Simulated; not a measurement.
Input

```yaml
crystal:
  lattice:
    - [0.0, 5.187971265, 5.187971265]
    - [5.187971265, 0.0, 5.187971265]
    - [5.187971265, 5.187971265, 0.0]
  atoms:
    - { symbol: Hg, position: [0.125, 0.125, 0.125] }
    - { symbol: Hg, position: [0.875, 0.875, 0.875] }
hamiltonian:
  xc: revpbe
  pseudopotentials:
    kind: paw
    paw:
      Hg: "pseudopotentials/Hg.paw"
basis:
  ecutwfc: 420
  fft_grid_basis: typed
kpoints:
  mp_grid: { grid: [9, 9, 9], shift: [0, 0, 0] }
magnetization:
  spin_polarized: false
scf:
  occupations: { method: fermi_dirac, width: 0.1 }
output:
  write_density: true
  write_potential: true
  elf: true
  volumetric_format: npy
```

Output

```
Engine: dft, aarch64-unknown-linux-gnu
Pseudopotentials: kind: paw
Pseudopotential: Hg, paw, valence charge 20, recommended cutoff 420 eV (normal) 
Functional definition: revPBE
  parameter kappa = 1.245
  parameter beta = 0.06672455060314922
  exchange = pbe_x(kappa = kappa, mu = beta*pi^2/3)
  correlation = pbe_c(beta = beta)
Crystal: 2 atoms, lattice volume = 279.269 Å³
Basis set: ecut = 420 eV, 5577 PW (Γ)
Bands: 24, of which v1, the nominal top of the filled ones, is band 20 counted from 1 (19 counted from 0)
Symmetry: 48 space group operations
Space group: Fd-3m (ITA 227), of the structure as read, at distance tolerance 6.5e-5 Å
k-points: 35 of 729
Non-local potential: Hg, projectors of the file, l = 0: 3, l = 1: 2, l = 2: 2, l = 3: 1
PAW form: soft (Blöchl's): semilocal exchange-correlation on the pseudo side does not see the compensation charge
PAW frozen core: Hg, regenerated for the run's functional, and the local potential with it (the file was generated under x = pbe(κ = 0.804, μ = 0.2195149727645171), c = pbe(β = 0.06672455060314922))
PAW one-centre angular grid: Hg, 590 points (default); XC on 64 Gauss nodes
Initial density: superposition of atomic densities (neutral atoms: chi_scale 0, normalization atom), corrected by the library's trained network
Initial wavefunctions: pseudopotential atomic-orbital guess
Functional: x = revpbe(κ = 1.245, μ = 0.2195149727645171), c = pbe(β = 0.06672455060314922)
SCF iter   1: F=—  HF=-27648.060877 eV  |F-HF|=—  |Δ(HF+E_count)|=         —  Δρ=9.76e-4  dr2=5.14e-3  ethr=1.77e-3  ⟨swp⟩=5.7  Hψ=3519  notcnv=0
SCF iter   2: F=—  HF=-27648.060796 eV  |F-HF|=—  |Δ(HF+E_count)|=   8.13e-5  Δρ=3.66e-4  dr2=6.76e-4  ethr=1.29e-5  ⟨swp⟩=2.0  Hψ=1545  notcnv=0
SCF iter   3: F=—  HF=-27648.060997 eV  |F-HF|=—  |Δ(HF+E_count)|=   2.01e-4  Δρ=1.55e-4  dr2=1.19e-4  ethr=1.69e-6  ⟨swp⟩=3.0  Hψ=1329  notcnv=0
SCF iter   4: F=—  HF=-27648.061079 eV  |F-HF|=—  |Δ(HF+E_count)|=   8.18e-5  Δρ=3.20e-5  dr2=2.79e-6  ethr=2.96e-7  ⟨swp⟩=2.0  Hψ=1260  notcnv=0
SCF iter   5: F=—  HF=-27648.061031 eV  |F-HF|=—  |Δ(HF+E_count)|=   4.80e-5  Δρ=5.64e-6  dr2=6.65e-8  ethr=6.96e-9  ⟨swp⟩=2.0  Hψ=1260  notcnv=0
SCF iter   6: F=-27648.061031 eV  HF=-27648.061031 eV  |F-HF|=6.44e-10  |Δ(HF+E_count)|=   2.15e-8  Δρ=5.81e-7  dr2=1.12e-9  ethr=1.66e-10  ⟨swp⟩=2.4  Hψ=2937  notcnv=0
SCF 1 converged in 6 iterations: F = -27648.061031 eV  dr2 = 1.12e-9
WARN: The output density's exchange-correlation potential varies sharply where the density is thin. Do not read a vacuum level from v_tot or v_xc, or from such a field of the output density. On a cell that repeats whose density bears no net charge and no dipole along the vacuum's axis use v_es (v_loc + v_h of the components); under efield.dipole_correction with no amplitude use v_es + v_field, which holds any external_charges[].barrier, or the levels of the report's work_function block, which leave it out; under a non-zero efield.amplitude the vacuum is tilted and has no level; on a cell that repeats and bears such a dipole with no correction it is tilted too, and efield.dipole_correction with no amplitude gives each side of its ramp a level where efield: is served; in a cell that repeats whose density bears a net charge (total_charge, or a fill off its count) it is curved and has none; of a slab under crystal.periodic whose density bears no net charge use v_es, which has a level on each side, short of where the two are joined; of another it falls or rises all the way out and has none; of a slab beside external_charges read slab_vacuum_level instead, which it has where they leave it neutral. The grid or the basis barely resolves most such structure, and the values can differ between equally converged runs; as a rule a tighter scf.convergence.dr2_threshold does not remove it. Where the density itself ripples (under the LDA too) a higher basis.ecutwfc lessens it. The files hold the spikes' plane waves up to the density's cutoff. Files: v_tot_of_output_density and the like, and their columns of v_z.tsv (output.write_potential); v_xc_of_output_density and the like, and their columns of v_comp_z.tsv (output.write_potential_components). Measured: with its Gaussian average of σ = 0.25 Å subtracted twice, the exchange-correlation potential is over 0.1 eV at 9964 of the grid points where the equally averaged density (valence and model cores) is under 1e-3 e/Å³, and 4.64 eV at the most among them, at an averaged density of 4.0e-5 e/Å³. The input density's (outcome.potential() and, of a run that writes arrays, v_tot and v_xc) is over 0.1 eV, so measured, at 10108 points of its own thin density, 4.64 eV at the most. See output.write_potential in the manual, Limitations
SCF converged after 6 iterations
Free energy (F): -27648.061031 eV
Harris-Foulkes:  -27648.061031 eV  (|F-HF|=6.44e-10)
Internal energy: -27648.061031 eV  (E = F + TS)
E sigma→0 (E₀):  -27648.061031 eV
Fermi energy:    -0.916104 eV
--- Per-component energies (eV) ---
  E_band       = -1363.733034
  E_kinetic    = 1211.712764
  E_local      = -10013.954835  (includes V_loc(G=0)·N_el)
  E_nonlocal   = 145.106720
  E_hartree    = 4354.066212
  E_xc         = -440.728268
  E_vxc        = -522.329925  (∫ρ·V_xc dr)
  E_paw        = -19913.880724  (= ΣΔE_a)
  E_vpaw       = -892.405440  (= ΣTr[D̂ρ^β])
  E_aug_tail   = 0.001884  (compensation charges beyond the density's cutoff)
  E_ewald      = -2990.301146
  E_core_change = -0.083637  (= ΣΔE_core)
  E_smearing   = -0.000000  (= −TS)
  E_closure    = 0.000000  (closes the sum)
  Σ components = -27648.061031   (vs F -27648.061031, Δ=0.00e0)
--- Band table (eV; the first three rows and the last of 35) ---
  k-point 0: bands = ["-114.7007", "-114.7007", "-63.1806", "-63.1806", "-63.1806", "-63.1806", "-63.1806", "-63.1806", "-6.6604", "-6.6604", "-6.6604", "-6.6539", "-6.6539", "-6.6061", "-6.6061", "-6.6034", "-6.6034", "-6.6034", "-4.1122", "-2.8826", "2.3076", "2.3076", "2.3076", "3.0731"]
  k-point 1: bands = ["-114.7007", "-114.7007", "-63.1806", "-63.1806", "-63.1806", "-63.1806", "-63.1806", "-63.1806", "-6.6620", "-6.6620", "-6.6600", "-6.6517", "-6.6517", "-6.6089", "-6.6089", "-6.6041", "-6.6009", "-6.6009", "-4.0881", "-2.9161", "2.1471", "2.2408", "2.2408", "2.9161"]
  k-point 2: bands = ["-114.7007", "-114.7007", "-63.1806", "-63.1806", "-63.1806", "-63.1806", "-63.1806", "-63.1806", "-6.6643", "-6.6643", "-6.6591", "-6.6483", "-6.6483", "-6.6124", "-6.6124", "-6.6058", "-6.5982", "-6.5982", "-4.0203", "-3.0075", "1.8059", "2.1138", "2.1138", "3.0854"]
  k-point 34: bands = ["-114.7007", "-114.7007", "-63.1806", "-63.1806", "-63.1806", "-63.1806", "-63.1806", "-63.1806", "-6.6718", "-6.6708", "-6.6442", "-6.6363", "-6.6339", "-6.6270", "-6.6268", "-6.6200", "-6.5906", "-6.5897", "-3.6247", "-3.4665", "1.2897", "1.4520", "2.5476", "2.7789"]
```

The run behind this (2 atoms in its input) took 8.2 s of wall time on 2 threads (processor not recorded). The program was a development build.
